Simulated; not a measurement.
WSSe as a Janus 2H monolayer, relaxed with r2SCAN. In-plane lattice: a = 3.247 Å, b = 3.247 Å, γ = 120.0°; thickness between the outer nuclei 3.22 Å. W has 3 S at 2.42 Å and 3 Se at 2.53 Å; S has 3 W at 2.42 Å; Se has 3 W at 2.53 Å.

The axes x, y and z are those of this cell:
```xyz
3
Lattice="3.2467 0.0000 0.0000 -1.6234 2.8117 0.0000 0.0000 0.0000 31.0352" Properties=species:S:1:pos:R:3 pbc="T T F"
W     0.0000    1.8745    9.0562
S     1.6234    0.9372   10.5820
Se    1.6234    0.9372    7.3618
```
Two periodic directions, a and b.

Unstrained: With PBE the gap is 1.682 eV and direct, at K. The r2SCAN gap is indirect, 1.795 eV (Γ to K), below the direct gap of 1.797 eV at K. Least and direct gap differ so little that the kind isn't settled. With HSE06 the gap is 2.153 eV and direct, at K. Meshes: PBE 12×12×1, r2SCAN 12×12×1, HSE06 6×6×1. Strains are changes of length per length. After each strain the atoms were relaxed again with r2SCAN within the symmetry that the strain leaves, so tilts or polar shifts that break it weren't tested; points keep the names that they have in the unstrained zone. (Calculated; spin-unpolarised; the phase may be known or hypothetical.)

Task: Apply uniaxial -1.5 % along y, other directions held. How far does the gap move, against the unstrained cell?

Result: PBE: the gap goes from 1.682 to 1.780 eV (+0.098 eV); the edges go from K to (0.339, 0.331, 0). r2SCAN: the gap goes from 1.795 to 1.899 eV (+0.104 eV); the edges go from Γ → K to (0.336, 0.331, 0) → (0.339, 0.331, 0). HSE06: the gap goes from 2.153 to 2.268 eV (+0.115 eV); least and direct gap lie within 0.04 eV, so its kind isn't settled. The r2SCAN energy rises by 3.1 meV an atom.

Task: Estimate what in-plane biaxial -3.0 % does to the gap.

Result: PBE: the gap goes from 1.682 to 1.719 eV (+0.037 eV); it turns from direct (K) to indirect (K → Γ–K (0.52)). r2SCAN: the gap goes from 1.795 to 1.887 eV (+0.092 eV); the edges go from Γ → K to K → Γ–K (0.52). HSE06: the gap goes from 2.153 to 2.281 eV (+0.128 eV); it turns from direct (K) to indirect (K → Γ–K (0.52)). The r2SCAN energy rises by 31.2 meV an atom.

Task: Estimate what in-plane biaxial -1.0 % does to the gap.

Result: PBE: the gap goes from 1.682 to 1.817 eV (+0.135 eV). r2SCAN: the gap goes from 1.795 to 1.937 eV (+0.142 eV); the edges move from Γ → K to K; least and direct gap lie within 0.04 eV, so its kind isn't settled. HSE06: the gap goes from 2.153 to 2.311 eV (+0.158 eV). The r2SCAN energy rises by 3.3 meV an atom.

Spin-orbit coupling is left out, which matters wherever the heavy atoms make up the band edges.

Where an edge lies off the special points, it is a point of the mesh or the k point where a search put PBE's edge or least direct gap, reused for the other functionals, whose own edges may lie a little apart.

Coordinates of k points refer to the reciprocal vectors of the primitive cell of the runs.

The meshes of the hybrids are coarse, so their gaps aren't converged to the digits shown.

Wall-clock times with 3 atoms in the input: PBE single point (4 runs), 8.2 to 20 s each; r2SCAN single point (4 runs), 19 to 46 s each; HSE06 single point (4 runs), 3 to 7.3 min each. They ran on 4 threads of Intel Xeon at 2.5 GHz (Skylake/Cascade Lake). Launch command: `dft run input.yaml --threads 4 --pin off --max-ram 5529MiB --backend cpu --events-out ev --progress --plain --runs-dir out`. The times give a sense of scale, and aren't a controlled comparison. The hosts were shared with other jobs. The program was a development build.
